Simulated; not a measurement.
All numbers below come from an electronic-structure code, DFT PBE, scalar-relativistic, plane waves, PAW. All cells share a 420 eV cutoff and Γ-centred k meshes spaced about 0.3 Å⁻¹ or finer (0.25 for metals, 2π included). No spin polarisation.

All energies are static (0 K, no zero-point motion).

Two forms of Tl2Zn were relaxed alike.

A.

```yaml
crystal:
  lattice:
    - [5.28882, 0.00000, 0.00000]
    - [-2.64441, 4.58025, 0.00000]
    - [0.00000, 0.00000, 6.72934]
  atoms:
    - { symbol: Zn, position: [0.33333, 0.66667, 0.25000] }
    - { symbol: Zn, position: [0.66667, 0.33333, 0.75000] }
    - { symbol: Tl, position: [0.33333, 0.66667, 0.75000] }
    - { symbol: Tl, position: [0.66667, 0.33333, 0.25000] }
    - { symbol: Tl, position: [0.00000, 0.00000, 0.00000] }
    - { symbol: Tl, position: [0.00000, 0.00000, 0.50000] }
```

B.

```yaml
crystal:
  lattice:
    - [3.60071, 0.00000, 0.00000]
    - [-1.80035, 3.11831, 0.00000]
    - [0.00000, 0.00000, 14.47788]
  atoms:
    - { symbol: Zn, position: [0.66667, 0.33333, 0.15077] }
    - { symbol: Zn, position: [0.66667, 0.33333, 0.84923] }
    - { symbol: Tl, position: [0.66667, 0.33333, 0.50000] }
    - { symbol: Tl, position: [0.00000, 0.00000, 0.30226] }
    - { symbol: Tl, position: [0.00000, 0.00000, 0.00000] }
    - { symbol: Tl, position: [0.00000, 0.00000, 0.69774] }
```

Task: Which is lower in energy, and by how much?

Result: B is lower, by 29 meV/atom. A has the Ni2In type, space group P6_3/mmc (No. 194), 27.2 Å³/atom and no gap on its mesh; B has space group P-6m2 (No. 187), 27.1 Å³/atom and no gap. Counting all near atoms (those within 1.25 times the shortest distance at each site; a plus sign parts nearer from farther groups; a slash parts the counts of unlike sites), A has Tl 3+8/14, Zn 3+8 and B has Tl 12/3+9/6+6, Zn 6+6. Even the lower one lies +0.13 eV/atom against the reference forms of the elements (uncorrected), so neither is stable at this level. Both come from trial cells of a structure search, whose lowest cell (P-1, 26.7 Å³/atom) lies 58 meV/atom below the lower of the two.

The k mesh leaves some 4 meV/atom of noise in the energy of each metallic cell. These runs have no spin–orbit coupling, which can matter for Tl. Cells relaxed within their symmetry can be saddle points. Some types were kept out of the candidates beforehand, so the set may lack a known form.

Timing: 3 of the runs behind this (PBE cell relaxation; inputs of 6 to 12 atoms) took 37 s to 6.3 min of wall time each, on 1 to 4 threads of Intel Xeon 6975P-C (Granite Rapids). Launch command of the longest: `dft run input.yaml --threads 4 --pin off --max-ram 10240MiB --backend cpu --events-out ev --progress --plain --runs-dir out`. The hosts were shared with other jobs. The program was a development build.
